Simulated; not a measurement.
Method: DFT PBE, scalar-relativistic, plane waves, PAW. Settings: cutoff 420 eV, Γ-centred meshes spaced at most about 0.3 Å⁻¹, and about 0.25 Å⁻¹ or finer for metals (2π included), Gaussian smearing. No spin polarisation.

These are static total energies at zero pressure.

Question: Which of these relaxed structures of Be₂TeSe₂ is the lowest in energy?
A.

```cif
data_structure
_symmetry_space_group_name_H-M 'P-3m1'
_symmetry_Int_Tables_number 164
_cell_length_a 3.5405
_cell_length_b 3.5405
_cell_length_c 12.2994
_cell_angle_alpha 90.000
_cell_angle_beta 90.000
_cell_angle_gamma 120.000
_cell_volume 133.52
loop_
_atom_site_label
_atom_site_type_symbol
_atom_site_symmetry_multiplicity
_atom_site_Wyckoff_symbol
_atom_site_fract_x
_atom_site_fract_y
_atom_site_fract_z
_atom_site_occupancy
Be1 Be 2 d 0.66667 0.33333 0.43914 1
Te1 Te 1 a 0.00000 0.00000 0.00000 1
Se1 Se 2 d 0.33333 0.66667 0.37331 1
```

B.

```cif
data_structure
_symmetry_space_group_name_H-M 'R-3m:H'
_symmetry_Int_Tables_number 166
_cell_length_a 3.5975
_cell_length_b 3.5975
_cell_length_c 43.7825
_cell_angle_alpha 90.000
_cell_angle_beta 90.000
_cell_angle_gamma 120.000
_cell_volume 490.71
loop_
_atom_site_label
_atom_site_type_symbol
_atom_site_symmetry_multiplicity
_atom_site_Wyckoff_symbol
_atom_site_fract_x
_atom_site_fract_y
_atom_site_fract_z
_atom_site_occupancy
Be1 Be 6 c 0.00000 0.00000 0.22675 1
Te1 Te 3 a 0.00000 0.00000 0.00000 1
Se1 Se 6 c 0.33333 0.66667 0.10697 1
```

C.

```cif
data_structure
_symmetry_space_group_name_H-M 'I4/mmm'
_symmetry_Int_Tables_number 139
_cell_length_a 3.4636
_cell_length_b 3.4636
_cell_length_c 23.5143
_cell_angle_alpha 90.000
_cell_angle_beta 90.000
_cell_angle_gamma 90.000
_cell_volume 282.09
loop_
_atom_site_label
_atom_site_type_symbol
_atom_site_symmetry_multiplicity
_atom_site_Wyckoff_symbol
_atom_site_fract_x
_atom_site_fract_y
_atom_site_fract_z
_atom_site_occupancy
Be1 Be 4 d 0.00000 0.50000 0.25000 1
Te1 Te 2 a 0.00000 0.00000 0.00000 1
Se1 Se 4 e 0.50000 0.50000 0.19038 1
```

Answer: A. The next of these, C, lies 11 meV/atom higher. Forms: A P-3m1; C I4/mmm; B R-3m. Counting Se or Te atoms around Be (for each partner element, those within 1.25 times its shortest distance or 1.15 times the sum of covalent radii, where it is the nearest in units of that sum or under 1.3): A has Be 4; C has Be 4; B has Be 3. All come from invented guesses.

For metals, differences of a few meV/atom aren't resolved. No dispersion correction is applied, so the spacing and binding between layers, chains or molecules are poorly described (P-3m1, I4/mmm, R-3m), and this can change margins and order among such cells. These runs have no spin–orbit coupling, which can matter for Te. Cells relaxed within their symmetry can be saddle points. Some types were kept out of the candidates beforehand, so the set may lack a known form.
